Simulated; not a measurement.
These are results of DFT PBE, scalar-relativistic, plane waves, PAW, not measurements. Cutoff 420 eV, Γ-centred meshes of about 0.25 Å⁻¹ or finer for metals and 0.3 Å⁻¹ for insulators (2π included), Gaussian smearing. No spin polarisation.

Temperature and zero-point effects are left out.

Compare these two cells of Zn2B3, each relaxed at this level.

1.

Space group R-3m:H (No. 166). a = 3.435 Å, b = 3.435 Å, c = 16.132 Å, α = 90.00°, β = 90.00°, γ = 120.00°
```json
{"atom": "Zn", "site": "6c", "symmetry": "3m", "x": "0.6667", "y": "0.3333", "z": "0.7225"}
{"atom": "B", "site": "9d", "symmetry": ".2/m", "x": "0.1667", "y": "0.3333", "z": "0.8333"}
```

2.

Space group Immm (No. 71). a = 2.885 Å, b = 3.455 Å, c = 10.837 Å, α = 90.00°, β = 90.00°, γ = 90.00°
```json
{"atom": "Zn", "site": "4j", "symmetry": "mm2", "x": "0.5000", "y": "0.0000", "z": "0.6737"}
{"atom": "B", "site": "2a", "symmetry": "mmm", "x": "0.0000", "y": "0.0000", "z": "0.0000"}
{"atom": "B", "site": "4h", "symmetry": "m2m", "x": "0.5000", "y": "0.2556", "z": "0.0000"}
```

Task: Which would you expect to be lower, and how large is the difference?

Result: Cell 2 is lower, by 129 meV/atom. Cell 1 has space group R-3m (No. 166), 11.0 Å³/atom and no gap on its mesh; cell 2 has space group Immm (No. 71), 10.8 Å³/atom and no gap. Cell 1 and cell 2 both hold B–B nets. Even the lower one lies +0.28 eV/atom against the reference forms of the elements (uncorrected), so neither is stable at this level. In cell 1, around Zn lie 6 B at 2.48 Å and 3 Zn at 2.68 Å; B is surrounded by 4 B at 1.72 Å and 4 Zn at 2.48 Å. In cell 2, around Zn lie 6 B at 2.52–2.55 Å and 6 Zn at 2.79–2.89 Å; B on a site of symmetry mmm is surrounded by 4 B at 1.69 Å and 4 Zn at 2.55 Å; around B on a site of symmetry m2m lie 4 B at 1.69–1.77 Å and 4 Zn at 2.52 Å. Both come from trial cells of a structure search.

With atoms moved at random, cell 2 ended within 5 meV/atom of its own energy, in a cell of lower symmetry. Other cells relaxed within their symmetry can be saddle points.

Wall-clock times, where recorded: PBE cell relaxation (2 runs, 5 atoms), 50 s to 3.2 min each on one thread; PBE phonon run, 8.5 min on 3 threads. They ran on Arm Neoverse V1. Launch command of the longest: `dft run input.yaml --threads 3 --pin off --max-ram 7680MiB --backend cpu --events-out ev --progress --plain --runs-dir out`. The times give a sense of scale, and aren't a controlled comparison. The hosts were shared, so the times are rough. The program was a development build.
